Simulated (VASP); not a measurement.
# MoS₂: transport in the constant relaxation-time approximation

MoS₂, P6_3/mmc (no. 194), 6 atoms in the cell. PBEsol, Boltzmann transport, constant relaxation time; PAW potentials Mo_sv, S (PBE set).

Dense mesh (KPOINTS_ELPH): 42 × 42 × 10.

## Input

INCAR:
```
PREC = Accurate ; ENCUT = 420
EDIFF = 1E-8 ; LREAL = False
LASPH = True ; LWAVE = False
LCHARG = False ; ALGO = Normal
NELM = 100 ; ISMEAR = 0
SIGMA = 0.01 ; EFERMI = MIDGAP
GGA = PS ; ELPH_MODE = TRANSPORT
ELPH_SCATTERING_APPROX = CRTA ; TRANSPORT_RELAXATION_TIME = 1E-14
ELPH_ISMEAR = -24 ; ELPH_SELFEN_TEMPS = 100 200 300 400 500
ELPH_SELFEN_CARRIER_DEN = -1e19 -1e18 -1e16 1e16 1e18 1e19 ; TRANSPORT_NEDOS = 5001
ELPH_FERMI_NEDOS = 5001 ; KPAR = 4
ELPH_NBANDS = 34
```

KPOINTS:
```
Automatic mesh
0
Gamma
  7 7 2
  0 0 0
```

KPOINTS_ELPH:
```
Automatic mesh
0
Gamma
  42 42 10
  0 0 0
```

POSCAR:
```
MoS2
1.0
    3.1690000000      0.0000000000      0.0000000000
   -1.5845000000      2.7444345046      0.0000000000
    0.0000000000      0.0000000000     12.3240000000
Mo S
2 4
Direct
    0.6666666667      0.3333333333      0.7500000000
    0.3333333333      0.6666666667      0.2500000000
    0.6666666667      0.3333333333      0.3770000000
    0.3333333333      0.6666666667      0.8770000000
    0.6666666667      0.3333333333      0.1230000000
    0.3333333333      0.6666666667      0.6230000000
```

Commands:
```
cat potpaw_PBE.64/Mo_sv/POTCAR potpaw_PBE.64/S/POTCAR > POTCAR
mpirun -np 4 vasp_std > vasp.out
```

## Result

- Electron mobility at 300 K (cm^2/(V s)): 30
- Hole mobility at 300 K (cm^2/(V s)): 29
- Electrons less holes for that mobility (10^18 cm^-3): 0.01
- Holes less electrons for that mobility (10^18 cm^-3): 0.01
- Seebeck coefficient under electron doping at 300 K (uV/K): -970
- Seebeck coefficient under hole doping at 300 K (uV/K): 845

Transport by carrier density, chemical potential or approximation:

| approximation | T (K) | electrons less holes (cm^-3) | conductivity (S/m) | mobility (cm^2/(V s)) | Seebeck (uV/K) |
|---|---|---|---|---|---|
| CRTA | 300 | -1.00e+19 | 4.6e+03 | 28.7 | 256.8 |
| CRTA | 300 | -1.00e+18 | 470 | 29.4 | 449.2 |
| CRTA | 300 | -1.00e+16 | 4.72 | 29.4 | 845.2 |
| CRTA | 300 | 1.00e+16 | 4.8 | 30 | -970.5 |
| CRTA | 300 | 1.00e+18 | 480 | 29.9 | -575.3 |
| CRTA | 300 | 1.00e+19 | 4.76e+03 | 29.7 | -378.5 |

Limits: Conductivity, mobility and heat conductivity scale with the typed relaxation time, here the same at all temperatures, so the change of scattering with temperature is missing; mobilities and Seebeck coefficients hold at a net 1e+16 electrons or 1e+16 holes per cm3, the lowest densities typed.

VASP 6.6.1 took 647 s on 4 cores (Intel Xeon Platinum 8259CL @ 2.50GHz (Skylake/Cascade Lake)), a shared host.
